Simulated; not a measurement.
The cell below belongs to a search over invented structures; it isn't taken from experiment.

Input and command of a plane-wave DFT calculation:

```yaml
crystal:
  lattice:
    - [7.5290772288, -2.060978787, 0.0251354682]
    - [7.5290772288, 2.060978787, 0.0251354682]
    - [-1.6468157257, 0.0, 6.2931275592]
  atoms:
    - { symbol: Ta, position: [8.521e-06, 8.521e-06, 0.2075639098] }
    - { symbol: Ta, position: [0.999991479, 0.999991479, 0.7924360902] }
    - { symbol: Cl, position: [0.1377947226, 0.1377947226, 0.0797056834] }
    - { symbol: Cl, position: [0.8622052774, 0.8622052774, 0.9202943166] }
    - { symbol: Cl, position: [0.114579205, 0.114579205, 0.5663174291] }
    - { symbol: Cl, position: [0.885420795, 0.885420795, 0.4336825709] }
    - { symbol: F, position: [0.5000037025, 0.5000037025, 0.2281101402] }
    - { symbol: F, position: [0.4999962975, 0.4999962975, 0.7718898598] }
basis:
  ecutwfc: 500
kpoints:
  mp_grid: { grid: [8, 8, 6] }
  band_path:
    path:
      - [[0.0, 0.0, 0.0], [-0.26998071, 0.26998071, 0.0]]
      - [[-0.73001929, -0.26998071, 0.0], [-0.5, -0.5, 0.0], [0.0, 0.0, 0.0], [-0.5, -0.5, 0.5], [-0.74157915, -0.25842085, 0.5]]
      - [[-0.25842085, 0.25842085, 0.5], [0.0, 0.0, 0.5], [0.0, 0.0, 0.0]]
      - [[-0.5, 0.0, 0.5], [0.0, 0.0, 0.0], [-0.5, 0.0, 0.0]]
    npoints: 14
hamiltonian:
  xc: r2scan
scf:
  occupations: { method: gaussian, width: 0.1 }
  n_extra_bands: 20
output:
  forces: true
  stress: true
  eigenvalues: true
  populations: true
  dos: { projected: true, de: 0.02, nscf_kmesh: { grid: [10, 10, 8] } }
  bader: true
```

```bash
dft run input.yaml --threads 1 --pin off --max-ram 2560MiB --backend cpu --events-out ev --progress --plain --runs-dir out
```

Processor: Arm Neoverse V1, 1 thread, on a host shared with other jobs.

Q: Estimate time, memory and problem size.

A: About 8.3 min, peak memory 2.4 GiB. It solves 54 bands at 114 k points (after reduction by symmetry) with about 4991 plane waves, in 9 SCF iterations.
